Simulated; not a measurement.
Theory: DFT PBE, scalar-relativistic, plane waves, PAW. All cells share a 420 eV cutoff and Γ-centred k meshes spaced at most about 0.3 Å⁻¹ (about 0.25 or finer for metals, 2π included). No spin polarisation.

All energies are static (0 K, no zero-point motion).

Problem. Which of these relaxed structures of In2SbSe3 is the lowest in energy?
A.

Space group Pmc2_1 (No. 26). a = 4.096 Å, b = 4.502 Å, c = 18.326 Å, α = 90.00°, β = 90.00°, γ = 90.00°
```
atom  site  symmetry       x       y       z
  In    2b       m.. 0.5000  0.3265  0.3255
  In    2a       m.. 0.0000  0.8497  0.1714
  Sb    2a       m.. 0.0000  0.4894  0.0411
  Se    2b       m.. 0.5000  0.8040  0.9800
  Se    2b       m.. 0.5000  0.2468  0.1648
  Se    2a       m.. 0.0000  0.7795  0.3173
```

B.

Space group R-3m:H (No. 166). a = 7.735 Å, b = 7.735 Å, c = 10.261 Å, α = 90.00°, β = 90.00°, γ = 120.00°
```csv
atom,site,symmetry,x,y,z
In,6c,3m,0.3333,0.6667,0.5162
Sb,3b,-3m,0.3333,0.6667,0.1667
Se,9e,.2/m,0.5000,0.5000,0.0000
```

C.

Space group P-4m2 (No. 115). a = 4.024 Å, b = 4.024 Å, c = 9.843 Å, α = 90.00°, β = 90.00°, γ = 90.00°
```csv
atom,site,symmetry,x,y,z
In,2g,2mm.,0.0000,0.5000,0.6717
Sb,1a,-4m2,0.0000,0.0000,0.0000
Se,1b,-4m2,0.5000,0.5000,0.0000
Se,2g,2mm.,0.0000,0.5000,0.3703
```

Solution. A. The next of these, B, lies 147 meV/atom higher. Counting Se atoms around In and Sb (those within 1.25 times the shortest such distance or 1.15 times the sum of covalent radii; a plus sign parts nearer from farther groups; a slash parts the counts of unlike sites): A has In 3/6, Sb 2+2; B has In 3, Sb 6; C has In 5, Sb 4. Origin: A, invented, then shaken at random and relaxed again; B and C, invented. Shaken at random and relaxed again, C falls into A, 158 meV/atom lower, so it is a saddle point or a shallow minimum.

The k mesh leaves some 4 meV/atom of noise in the energy of each metallic cell. No dispersion correction is applied, so the spacing and binding between layers, chains or molecules are poorly described (P-4m2), and this can change margins and order among such cells. These runs have no spin–orbit coupling, which can matter for Sb. In R-3m, P-4m2 an odd number of electrons in the primitive cell allows no gap without spin; a larger cell or a magnetic state could open one. Cells without such a test can be saddle points. Some structure types and database cells were kept out of the candidates from the start, so a known form may be missing.
